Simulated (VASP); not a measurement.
A run of VASP 6.6.1 is set up as follows.

File INCAR:

```
  PREC = Accurate
  ENCUT = 520
  EDIFF = 1E-7
  ISMEAR = 0
  SIGMA = 0.04
  LREAL = False
  LASPH = True
  NELM = 120
  ALGO = Fast
  ISIF = 2
  LWAVE = False
  LCHARG = False
  LDIPOL = True
  IDIPOL = 3
  DIPOL = 0.5 0.5 0.500
  GGA = PE
  IVDW = 12
  IBRION = 2
  NSW = 90
  EDIFFG = -0.02
```

KPOINTS

```
Automatic mesh
0
Gamma
  12 12 1
```

POSCAR

```
GaN
1.0
    3.1343704200      0.0000000000      0.0000000000
   -1.5671852100      2.7144444300      0.0000000000
    0.0000000000      0.0000000000     21.9859595600
Ga N
1 1
Direct
    0.6666670000      0.3333330000      0.5000000000
    0.0000000000      1.0000000000      0.5000000000
```

Potentials or basis: VASP PAW PBE potentials, release 64 (Ga_d, N).

Launch:

```console
$ cat potpaw_PBE.64/Ga_d/POTCAR potpaw_PBE.64/N/POTCAR > POTCAR
$ mpirun -np 1 vasp_std > vasp.out
```

Predict the dispersion energy per atom.

-0.093 eV.

Predict the band gap on the k mesh.

2.56 eV, indirect (least direct gap 2.68 eV).

Final structure:
```xyz
2
Lattice="3.1344 0.0000 0.0000 -1.5672 2.7144 0.0000 0.0000 0.0000 21.9860" Properties=species:S:1:pos:R:3 pbc="T T T"
Ga    1.5672    0.9048   10.9930
N     0.0000    0.0000   10.9930
```

Caveat: the relaxation stopped at its first step, so nothing moved. As with any semilocal functional, this PBE gap is likely too small.

The PBE+D3(BJ) relaxation behind this (2 atoms in its input) took 49 s of wall time on one MPI rank of AMD EPYC 9R14 (Zen 4). The host was shared, so the time is rough.
